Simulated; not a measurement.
# ThP: finding the volume of zero pressure

The cell of ThP is brought to zero pressure in steps from a wide start, first on a coarse mesh.

Method: DFT r2SCAN, scalar-relativistic, plane waves, PAW.

## (1) The system as given

The structure is cubic, space group Fm-3m (No. 225). The conventional cell has a = 5.923 Å, b = 5.923 Å, c = 5.923 Å, α = 90.00°, β = 90.00°, γ = 90.00°. Th (site symmetry m-3m) has 6 P at 2.96 Å as nearest neighbours. P (site symmetry m-3m) has 6 Th at 2.96 Å as nearest neighbours.

Structure file:

```
CELL_PARAMETERS angstrom
0.00000 2.96127 2.96127
2.96127 0.00000 2.96127
2.96127 2.96127 0.00000
ATOMIC_POSITIONS crystal
Th 0.50000 0.50000 0.50000
P 0.00000 0.00000 0.00000
```

## (2) Coarse mesh, 25.97 Å³/atom

Contents of input.yaml:

```yaml
crystal:
  lattice:
    - [0.0, 2.9612710636, 2.9612710636]
    - [2.9612710636, 0.0, 2.9612710636]
    - [2.9612710636, 2.9612710636, 0.0]
  atoms:
    - { symbol: Th, position: [0.5, 0.5, 0.5] }
    - { symbol: P, position: [0.0, 0.0, 0.0] }
basis:
  ecutwfc: 500
kpoints:
  mp_grid: { grid: [6, 6, 6] }
hamiltonian:
  xc: r2scan
scf:
  occupations: { method: gaussian, width: 0.1 }
output:
  forces: true
  stress: true
  eigenvalues: true
```

The run is started by

```bash
$ dft run input.yaml --threads 2 --pin off --max-ram 5632MiB --backend cpu --events-out ev --progress --plain --runs-dir out
```

What it wrote:

```text
Warning: RAYON_NUM_THREADS=2 ignored (pool sized by the plan → 2); use --threads N
Engine: dft, aarch64-unknown-linux-gnu
Pseudopotentials: kind: paw
Pseudopotential: Th, paw, valence charge 12, recommended cutoff 500 eV (meta_gga), Th.paw
Pseudopotential: P, paw, valence charge 5, recommended cutoff 500 eV (meta_gga), P.paw
Functional definition: r2SCAN
  parameter k0 = 0.174
  parameter k1 = 0.065
  parameter a1 = 4.9479
  exchange = r2scan_x(k0 = k0, k1 = k1, a1 = a1)
  correlation = r2scan_c
Crystal: 2 atoms, lattice volume = 51.936 Å³
Basis set: ecut = 500 eV, 1363 PW (Γ), exchange–correlation on 128×128×128 points (64 copies of the dense FFT grid, shifted against one another)
Bands: 13, of which v1, the nominal top of the filled ones, is band 9 counted from 1 (8 counted from 0)
Symmetry: 48 space group operations
Space group: Fm-3m (ITA 225), of the structure as read, at distance tolerance 3.7e-5 Å
k-points: 16 of 216
Non-local potential: Th, projectors of the file, l = 0: 3, l = 1: 2, l = 2: 2, l = 3: 3
Non-local potential: P, projectors of the file, l = 0: 2, l = 1: 2, l = 2: 2
PAW form: soft (Blöchl's): semilocal exchange-correlation on the pseudo side does not see the compensation charge
PAW frozen core: Th, regenerated for the run's functional (the file was generated under x = pbe(κ = 0.804, μ = 0.2195149727645171), c = pbe(β = 0.06672455060314922))
PAW frozen core: P, regenerated for the run's functional (the file was generated under x = pbe(κ = 0.804, μ = 0.2195149727645171), c = pbe(β = 0.06672455060314922))
PAW one-centre angular grid: Th, 974 points (default); XC on 160 Gauss nodes
PAW one-centre angular grid: P, 302 points (default); XC on 160 Gauss nodes
Initial density: superposition of atomic densities (neutral atoms: chi_scale 0, normalization atom), corrected by the library's trained network
Initial wavefunctions: pseudopotential atomic-orbital guess
Functional: x = r2scan, c = r2scan; τ floored in thin density (d = 2e-4 eV/Å³)
SCF iter   1: F=—  HF=-14007.169500 eV  |F-HF|=—  |Δ(HF+E_count)|=         —  Δρ=7.34e-3  dr2=5.21e-2  dr2_τ=1.26e-2  ethr=1.77e-3  ⟨swp⟩=5.8  Hψ=1113  notcnv=0
preconditioner: auto → Kerker (q_TF=auto, 2.265 Å⁻¹)  [metal: Δε(μ)=0.073 eV  Ē_g=12.003 eV  σ=0.100 eV  W_gap=0.37  n_scr=14 (ndim 8)  ℏωp=20.0 eV  f_vac=0.000  D(μ)=0.74/eV (n_scr^D=0)]
SCF iter   2: F=—  HF=-14007.208417 eV  |F-HF|=—  |Δ(HF+E_count)|=   3.89e-2  Δρ=4.00e-3  dr2=1.53e-2  dr2_τ=4.97e-4  ethr=3.07e-4  ⟨swp⟩=2.3  Hψ=515  notcnv=0  defer=3
preconditioner: auto → none  [insulator: Δε(μ)=0.105 eV  Ē_g=11.937 eV  σ=0.100 eV  W_gap=0.54  n_scr=14 (ndim 8)  ℏωp=20.0 eV  f_vac=0.000  D(μ)=0.84/eV (n_scr^D=0)  ε∞_Penn≈3.8]
SCF iter   3: F=—  HF=-14007.206460 eV  |F-HF|=—  |Δ(HF+E_count)|=   1.96e-3  Δρ=1.16e-3  dr2=1.26e-3  dr2_τ=5.35e-5  ethr=8.98e-5  ⟨swp⟩=2.9  Hψ=407  notcnv=0  defer=3
SCF iter   4: F=—  HF=-14007.206169 eV  |F-HF|=—  |Δ(HF+E_count)|=   2.92e-4  Δρ=2.21e-4  dr2=2.42e-5  dr2_τ=1.23e-6  ethr=7.43e-6  ⟨swp⟩=2.1  Hψ=282  notcnv=0  defer=3
SCF iter   5: F=—  HF=-14007.206183 eV  |F-HF|=—  |Δ(HF+E_count)|=   1.41e-5  Δρ=7.66e-5  dr2=2.34e-6  dr2_τ=1.14e-7  ethr=1.42e-7  ⟨swp⟩=3.1  Hψ=382  notcnv=0  defer=3
SCF iter   6: F=—  HF=-14007.206186 eV  |F-HF|=—  |Δ(HF+E_count)|=   2.88e-6  Δρ=2.40e-5  dr2=6.55e-7  dr2_τ=1.21e-8  ethr=1.37e-8  ⟨swp⟩=2.0  Hψ=337  notcnv=0  defer=3
SCF iter   7: F=-14007.206186 eV  HF=-14007.206186 eV  |F-HF|=1.42e-10  |Δ(HF+E_count)|=   7.92e-8  Δρ=1.70e-6  dr2=2.58e-9  dr2_τ=2.24e-11  ethr=5.88e-10  ⟨swp⟩=5.9  Hψ=1172  notcnv=0
SCF 1 converged in 7 iterations: F = -14007.206186 eV  dr2 = 2.58e-9
SCF converged after 7 iterations
Free energy (F): -14007.206186 eV
Harris-Foulkes:  -14007.206186 eV  (|F-HF|=1.42e-10)
Internal energy: -14007.201905 eV  (E = F + TS)
E sigma→0 (E₀):  -14007.204046 eV
Entropy (-TS):   -0.004280 eV (-2.140 meV/atom)
Fermi energy:    12.845112 eV
--- Per-component energies (eV) ---
  E_band       = -18.891822
  E_kinetic    = 294.417476
  E_local      = -411.034372  (includes V_loc(G=0)·N_el)
  E_nonlocal   = 189.407861
  E_hartree    = 103.299004
  E_xc         = -431.687920
  E_vxc        = -260.544390  (∫ρ·V_xc dr)
  E_paw        = -12650.743651  (= ΣΔE_a)
  E_vpaw       = -50.200252  (= ΣTr[D̂ρ^β])
  E_aug_tail   = 0.000000  (compensation charges beyond the density's cutoff)
  E_vtau       = 12.463983  (kinetic-family band-sum trace: ∫τ·v_τ [+ j·A + Jᵃ·Aᵃ] dr)
  E_ewald      = -1100.917261
  E_core_change = 0.056957  (= ΣΔE_core)
  E_smearing   = -0.004280  (= −TS)
  E_closure    = 0.000000  (closes the sum)
  Σ components = -14007.206186   (vs F -14007.206186, Δ=0.00e0)
--- Forces (eV/Å), atoms counted from 1 ---
  atom   1  Th     0.00000000    -0.00000000     0.00000000
  atom   2  P     -0.00000000     0.00000000     0.00000000
  max |Σ_I F_I| component: 7.03e-30 eV/Å
--- Stress (GPa, compression-positive) ---
       -3.013333       0.000000       0.000000
        0.000000      -3.013333       0.000000
        0.000000      -0.000000      -3.013333
  P = ⅓ Tr σ = -3.0133 GPa (-30.133 kbar)
--- Band table (eV; the first three rows and the last of 16) ---
  k-point 0: bands = ["-28.3041", "-5.5984", "-5.5984", "-5.5984", "1.0702", "10.7616", "10.7616", "10.7616", "12.9106", "12.9106", "12.9106", "13.9172", "13.9172"]
  k-point 1: bands = ["-28.2949", "-5.8608", "-5.6154", "-5.6154", "1.5710", "9.6781", "10.1256", "10.1256", "12.7886", "13.2749", "13.2749", "14.4753", "14.4753"]
  k-point 2: bands = ["-28.2764", "-6.3163", "-5.6490", "-5.6490", "2.6066", "8.0734", "9.3020", "9.3020", "13.1872", "13.9984", "13.9984", "14.9251", "14.9251"]
  k-point 15: bands = ["-28.2554", "-6.1762", "-5.9739", "-5.9240", "2.0261", "9.2927", "10.1335", "10.2299", "12.3362", "14.1228", "14.8011", "14.9230", "14.9324"]
```

It took 1.9 s on 2 threads of Arm Neoverse V2, shared host; peak memory 0.44 GiB.

## (3) Coarse mesh, 25.45 Å³/atom

input.yaml: that of step 2 with these lines changed.

```diff
@@ -2,5 +2,5 @@
   lattice:
-    - [0.0, 2.9612710636, 2.9612710636]
-    - [2.9612710636, 0.0, 2.9612710636]
-    - [2.9612710636, 2.9612710636, 0.0]
+    - [0.0, 2.9413072301, 2.9413072301]
+    - [2.9413072301, 0.0, 2.9413072301]
+    - [2.9413072301, 2.9413072301, 0.0]
   atoms:
```

The run is started by

```bash
$ dft run input.yaml --threads 2 --pin off --max-ram 5632MiB --backend cpu --events-out ev --progress --plain --runs-dir out
```

What it wrote:

```text
[... 36 lines left out ...]
SCF 1 converged in 7 iterations: F = -14007.218806 eV  dr2 = 2.03e-9
SCF converged after 7 iterations
Free energy (F): -14007.218806 eV
Harris-Foulkes:  -14007.218806 eV  (|F-HF|=7.80e-10)
Internal energy: -14007.214674 eV  (E = F + TS)
E sigma→0 (E₀):  -14007.216740 eV
Entropy (-TS):   -0.004132 eV (-2.066 meV/atom)
Fermi energy:    13.121530 eV
--- Per-component energies (eV) ---
  E_band       = -13.667817
  E_kinetic    = 295.545668
  E_local      = -402.293935  (includes V_loc(G=0)·N_el)
  E_nonlocal   = 189.591295
  E_hartree    = 101.207234
  E_xc         = -432.145928
  E_vxc        = -261.200893  (∫ρ·V_xc dr)
  E_paw        = -12650.786337  (= ΣΔE_a)
  E_vpaw       = -50.218231  (= ΣTr[D̂ρ^β])
  E_aug_tail   = 0.000000  (compensation charges beyond the density's cutoff)
  E_vtau       = 12.493931  (kinetic-family band-sum trace: ∫τ·v_τ [+ j·A + Jᵃ·Aᵃ] dr)
  E_ewald      = -1108.389628
  E_core_change = 0.056957  (= ΣΔE_core)
  E_smearing   = -0.004132  (= −TS)
  E_closure    = 0.000000  (closes the sum)
  Σ components = -14007.218806   (vs F -14007.218806, Δ=0.00e0)
--- Forces (eV/Å), atoms counted from 1 ---
  atom   1  Th     0.00000000    -0.00000000    -0.00000000
  atom   2  P     -0.00000000     0.00000000     0.00000000
  max |Σ_I F_I| component: 7.33e-30 eV/Å
--- Stress (GPa, compression-positive) ---
       -0.817097       0.000000       0.000000
       -0.000000      -0.817097       0.000000
       -0.000000       0.000000      -0.817097
  P = ⅓ Tr σ = -0.8171 GPa (-8.171 kbar)
--- Band table (eV; the first three rows and the last of 16) ---
  k-point 0: bands = ["-27.9331", "-5.2316", "-5.2316", "-5.2316", "1.3004", "11.0377", "11.0377", "11.0377", "13.1848", "13.1848", "13.1848", "14.2213", "14.2213"]
  k-point 1: bands = ["-27.9228", "-5.5180", "-5.2497", "-5.2497", "1.8297", "9.9455", "10.3852", "10.3852", "13.0617", "13.5591", "13.5591", "14.8062", "14.8062"]
  k-point 2: bands = ["-27.9023", "-6.0095", "-5.2856", "-5.2856", "2.9156", "8.3180", "9.5439", "9.5439", "13.4764", "14.3102", "14.3102", "15.2858", "15.2858"]
  k-point 15: bands = ["-27.8788", "-5.8548", "-5.6368", "-5.5849", "2.2814", "9.5529", "10.4240", "10.5606", "12.6105", "14.4440", "15.1585", "15.2865", "15.2939"]
```

It took 1.4 s on 2 threads of Arm Neoverse V2, shared host; peak memory 0.44 GiB.

## (4) Coarse mesh, 25.27 Å³/atom

input.yaml: that of step 3 with these lines changed.

```diff
@@ -2,5 +2,5 @@
   lattice:
-    - [0.0, 2.9413072301, 2.9413072301]
-    - [2.9413072301, 0.0, 2.9413072301]
-    - [2.9413072301, 2.9413072301, 0.0]
+    - [0.0, 2.9343534875, 2.9343534875]
+    - [2.9343534875, 0.0, 2.9343534875]
+    - [2.9343534875, 2.9343534875, 0.0]
   atoms:
```

The run is started by

```bash
$ dft run input.yaml --threads 2 --pin off --max-ram 5632MiB --backend cpu --events-out ev --progress --plain --runs-dir out
```

What it wrote:

```text
[... 36 lines left out ...]
SCF 1 converged in 7 iterations: F = -14007.219719 eV  dr2 = 1.56e-9
SCF converged after 7 iterations
Free energy (F): -14007.219719 eV
Harris-Foulkes:  -14007.219719 eV  (|F-HF|=1.10e-9)
Internal energy: -14007.215639 eV  (E = F + TS)
E sigma→0 (E₀):  -14007.217679 eV
Entropy (-TS):   -0.004080 eV (-2.040 meV/atom)
Fermi energy:    13.219095 eV
--- Per-component energies (eV) ---
  E_band       = -11.819920
  E_kinetic    = 295.949135
  E_local      = -399.235040  (includes V_loc(G=0)·N_el)
  E_nonlocal   = 189.659649
  E_hartree    = 100.480388
  E_xc         = -432.307672
  E_vxc        = -261.433206  (∫ρ·V_xc dr)
  E_paw        = -12650.802799  (= ΣΔE_a)
  E_vpaw       = -50.225899  (= ΣTr[D̂ρ^β])
  E_aug_tail   = 0.000000  (compensation charges beyond the density's cutoff)
  E_vtau       = 12.504821  (kinetic-family band-sum trace: ∫τ·v_τ [+ j·A + Jᵃ·Aᵃ] dr)
  E_ewald      = -1111.016257
  E_core_change = 0.056957  (= ΣΔE_core)
  E_smearing   = -0.004080  (= −TS)
  E_closure    = -0.000000  (closes the sum)
  Σ components = -14007.219719   (vs F -14007.219719, Δ=0.00e0)
--- Forces (eV/Å), atoms counted from 1 ---
  atom   1  Th     0.00000000     0.00000000     0.00000000
  atom   2  P     -0.00000000     0.00000000    -0.00000000
  max |Σ_I F_I| component: 4.01e-30 eV/Å
--- Stress (GPa, compression-positive) ---
       -0.002503       0.000000       0.000000
       -0.000000      -0.002503       0.000000
        0.000000       0.000000      -0.002503
  P = ⅓ Tr σ = -0.0025 GPa (-0.025 kbar)
--- Band table (eV; the first three rows and the last of 16) ---
  k-point 0: bands = ["-27.8021", "-5.1020", "-5.1020", "-5.1020", "1.3822", "11.1356", "11.1356", "11.1356", "13.2816", "13.2816", "13.2816", "14.3287", "14.3287"]
  k-point 1: bands = ["-27.7915", "-5.3972", "-5.1206", "-5.1206", "1.9219", "10.0403", "10.4772", "10.4772", "13.1581", "13.6594", "13.6594", "14.9231", "14.9231"]
  k-point 2: bands = ["-27.7701", "-5.9019", "-5.1572", "-5.1572", "3.0259", "8.4049", "9.6295", "9.6295", "13.5785", "14.4201", "14.4201", "15.4133", "15.4133"]
  k-point 15: bands = ["-27.7458", "-5.7418", "-5.5181", "-5.4655", "2.3721", "9.6453", "10.5272", "10.6786", "12.7076", "14.5573", "15.2848", "15.4150", "15.4217"]
```

It took 1.4 s on 2 threads of Arm Neoverse V2, shared host; peak memory 0.44 GiB.

## (5) Fine mesh, 25.27 Å³/atom

input.yaml: that of step 4 with these lines changed.

```diff
@@ -11,3 +11,3 @@
 kpoints:
-  mp_grid: { grid: [6, 6, 6] }
+  mp_grid: { grid: [12, 12, 12] }
 hamiltonian:
@@ -20 +20,11 @@
   eigenvalues: true
+  write_density: true
+  write_potential: true
+  elf: true
+  volumetric_format: npy
+checkpoint:
+  read: start.run
+  write: ck
+  compress: false
+  write_wavefunctions: false
+  write_every: 100000
```

The run is started by

```bash
$ dft run input.yaml --threads 2 --pin off --max-ram 5632MiB --backend cpu --events-out ev --progress --plain --runs-dir out
```

What it wrote:

```text
[... 34 lines left out ...]
SCF 1 converged in 4 iterations: F = -14007.207522 eV  dr2 = 7.90e-8
SCF converged after 4 iterations
Free energy (F): -14007.207522 eV
Harris-Foulkes:  -14007.207522 eV  (|F-HF|=1.17e-7)
Internal energy: -14007.202792 eV  (E = F + TS)
E sigma→0 (E₀):  -14007.205157 eV
Entropy (-TS):   -0.004730 eV (-2.365 meV/atom)
Fermi energy:    13.123644 eV
--- Per-component energies (eV) ---
  E_band       = -11.849580
  E_kinetic    = 295.904606
  E_local      = -399.116561  (includes V_loc(G=0)·N_el)
  E_nonlocal   = 189.613790
  E_hartree    = 100.431650
  E_xc         = -432.297979
  E_vxc        = -261.425848  (∫ρ·V_xc dr)
  E_paw        = -12650.778998  (= ΣΔE_a)
  E_vpaw       = -50.198773  (= ΣTr[D̂ρ^β])
  E_aug_tail   = 0.000000  (compensation charges beyond the density's cutoff)
  E_vtau       = 12.508102  (kinetic-family band-sum trace: ∫τ·v_τ [+ j·A + Jᵃ·Aᵃ] dr)
  E_ewald      = -1111.016257
  E_core_change = 0.056957  (= ΣΔE_core)
  E_smearing   = -0.004730  (= −TS)
  E_closure    = 0.000000  (closes the sum)
  Σ components = -14007.207522   (vs F -14007.207522, Δ=0.00e0)
--- Forces (eV/Å), atoms counted from 1 ---
  atom   1  Th     0.00000000    -0.00000000     0.00000000
  atom   2  P     -0.00000000    -0.00000000    -0.00000000
  max |Σ_I F_I| component: 1.79e-29 eV/Å
--- Stress (GPa, compression-positive) ---
       -0.030369       0.000000      -0.000000
        0.000000      -0.030369       0.000000
       -0.000000       0.000000      -0.030369
  P = ⅓ Tr σ = -0.0304 GPa (-0.304 kbar)
--- Band table (eV; the first three rows and the last of 72) ---
  k-point 0: bands = ["-27.8023", "-5.1017", "-5.1017", "-5.1017", "1.3751", "11.1305", "11.1305", "11.1305", "13.2815", "13.2815", "13.2815", "14.3276", "14.3276"]
  k-point 1: bands = ["-27.7995", "-5.1846", "-5.1068", "-5.1068", "1.5209", "10.7953", "10.9232", "10.9232", "13.2095", "13.3847", "13.3847", "14.5275", "14.5275"]
  k-point 2: bands = ["-27.7917", "-5.3973", "-5.1203", "-5.1203", "1.9148", "10.0357", "10.4726", "10.4726", "13.1575", "13.6591", "13.6591", "14.9221", "14.9221"]
  k-point 71: bands = ["-27.7460", "-5.6315", "-5.6315", "-5.4863", "2.5377", "9.1959", "10.5416", "10.5416", "13.6971", "13.6971", "15.3487", "15.3487", "15.4266"]
```

Run time: 4.3 s. Hardware: 2 threads of Arm Neoverse V2, shared host; peak memory 0.51 GiB.

start.run is the saved state of the run that this one goes on from.

## (6) Fine mesh, 25.16 Å³/atom

Contents of input.yaml:

```yaml
crystal:
  lattice:
    - [0.0, 2.9304357879, 2.9304357879]
    - [2.9304357879, 0.0, 2.9304357879]
    - [2.9304357879, 2.9304357879, 0.0]
  atoms:
    - { symbol: Th, position: [0.5, 0.5, 0.5] }
    - { symbol: P, position: [0.0, 0.0, 0.0] }
basis:
  ecutwfc: 500
kpoints:
  mp_grid: { grid: [12, 12, 12] }
hamiltonian:
  xc: r2scan
scf:
  occupations: { method: gaussian, width: 0.1 }
output:
  forces: true
  stress: true
  eigenvalues: true
```

The run is started by

```bash
$ dft run input.yaml --threads 2 --pin off --max-ram 5632MiB --backend cpu --events-out ev --progress --plain --runs-dir out
```

What it wrote:

```text
[... 35 lines left out ...]
SCF 1 converged in 7 iterations: F = -14007.207264 eV  dr2 = 1.77e-8
SCF converged after 7 iterations
Free energy (F): -14007.207264 eV
Harris-Foulkes:  -14007.207264 eV  (|F-HF|=3.39e-8)
Internal energy: -14007.202560 eV  (E = F + TS)
E sigma→0 (E₀):  -14007.204912 eV
Entropy (-TS):   -0.004704 eV (-2.352 meV/atom)
Fermi energy:    13.178405 eV
--- Per-component energies (eV) ---
  E_band       = -10.805333
  E_kinetic    = 296.134218
  E_local      = -397.390042  (includes V_loc(G=0)·N_el)
  E_nonlocal   = 189.653605
  E_hartree    = 100.022435
  E_xc         = -432.389434
  E_vxc        = -261.557468  (∫ρ·V_xc dr)
  E_paw        = -12650.788725  (= ΣΔE_a)
  E_vpaw       = -50.203639  (= ΣTr[D̂ρ^β])
  E_aug_tail   = 0.000000  (compensation charges beyond the density's cutoff)
  E_vtau       = 12.514455  (kinetic-family band-sum trace: ∫τ·v_τ [+ j·A + Jᵃ·Aᵃ] dr)
  E_ewald      = -1112.501574
  E_core_change = 0.056957  (= ΣΔE_core)
  E_smearing   = -0.004704  (= −TS)
  E_closure    = -0.000000  (closes the sum)
  Σ components = -14007.207264   (vs F -14007.207264, Δ=0.00e0)
--- Forces (eV/Å), atoms counted from 1 ---
  atom   1  Th     0.00000000    -0.00000000    -0.00000000
  atom   2  P     -0.00000000     0.00000000    -0.00000000
  max |Σ_I F_I| component: 6.25e-30 eV/Å
--- Stress (GPa, compression-positive) ---
        0.439381      -0.000000      -0.000000
        0.000000       0.439381      -0.000000
        0.000000      -0.000000       0.439381
  P = ⅓ Tr σ = 0.4394 GPa (4.394 kbar)
--- Band table (eV; the first three rows and the last of 72) ---
  k-point 0: bands = ["-27.7284", "-5.0286", "-5.0286", "-5.0286", "1.4214", "11.1859", "11.1859", "11.1859", "13.3365", "13.3365", "13.3365", "14.3885", "14.3885"]
  k-point 1: bands = ["-27.7255", "-5.1129", "-5.0336", "-5.0336", "1.5689", "10.8503", "10.9775", "10.9775", "13.2640", "13.4402", "13.4402", "14.5900", "14.5900"]
  k-point 2: bands = ["-27.7176", "-5.3292", "-5.0474", "-5.0474", "1.9671", "10.0893", "10.5247", "10.5247", "13.2118", "13.7161", "13.7161", "14.9882", "14.9882"]
  k-point 71: bands = ["-27.6709", "-5.5662", "-5.5662", "-5.4194", "2.5914", "9.2452", "10.6043", "10.6043", "13.7555", "13.7555", "15.4206", "15.4206", "15.4987"]
```

Wall time 3.7 s (2 threads of Arm Neoverse V2, shared host); peak memory 0.51 GiB.

(Part 1 of 2 ends here.)
